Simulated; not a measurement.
Si$_{2}$P$_{3}$ (P-3m1) at 2 levels of theory

One geometry, relaxed with PBE; plane waves with PAW potentials, scalar-relativistic. No spin polarisation. Gaps are the least over mesh and band path; pressure is positive in compression.

```cif
data_structure
_symmetry_space_group_name_H-M 'P 1'
_symmetry_Int_Tables_number 1
_cell_length_a 3.4969
_cell_length_b 3.4969
_cell_length_c 22.8407
_cell_angle_alpha 90.000
_cell_angle_beta 90.000
_cell_angle_gamma 120.000
_cell_volume 241.89
loop_
_atom_site_label
_atom_site_type_symbol
_atom_site_fract_x
_atom_site_fract_y
_atom_site_fract_z
_atom_site_occupancy
Si1 Si 0.66667 0.33333 0.36522 1
Si2 Si 0.66667 0.33333 0.26244 1
Si3 Si 0.33333 0.66667 0.63478 1
Si4 Si 0.33333 0.66667 0.73756 1
P1 P 0.33333 0.66667 0.02625 1
P2 P 0.66667 0.33333 0.97375 1
P3 P 0.33333 0.66667 0.41011 1
P4 P 0.00000 0.00000 0.21755 1
P5 P 0.66667 0.33333 0.58989 1
P6 P 0.00000 0.00000 0.78245 1
```

| level | cutoff (eV) | k mesh | gap (eV) | pressure (GPa) |
| --- | --- | --- | --- | --- |
| PBE | 420 | 12×12×2 | 1.09 | 0.0 |

Question: What comes out on the same cell with r2SCAN?

Answer:
| level | cutoff (eV) | k mesh | gap (eV) | pressure (GPa) |
| --- | --- | --- | --- | --- |
| r2SCAN | 500 | 12×12×2 | 1.31 | -1.3 |

The cell holds layers, chains or molecules and no dispersion correction was added, so their binding is poorly described.

The cell was found from a proposed guess, not taken from experiment.

Wall-clock times with 10 atoms in the input, where recorded: PBE cell relaxation (2 runs), 29 to 91 s each; PBE single point, 7.1 min; r2SCAN single point, 11 min. They ran on one thread of Intel Xeon at 2.5 GHz (Skylake/Cascade Lake). The times give a sense of scale, and aren't a controlled comparison. The hosts were shared with other jobs. The program was a development build.
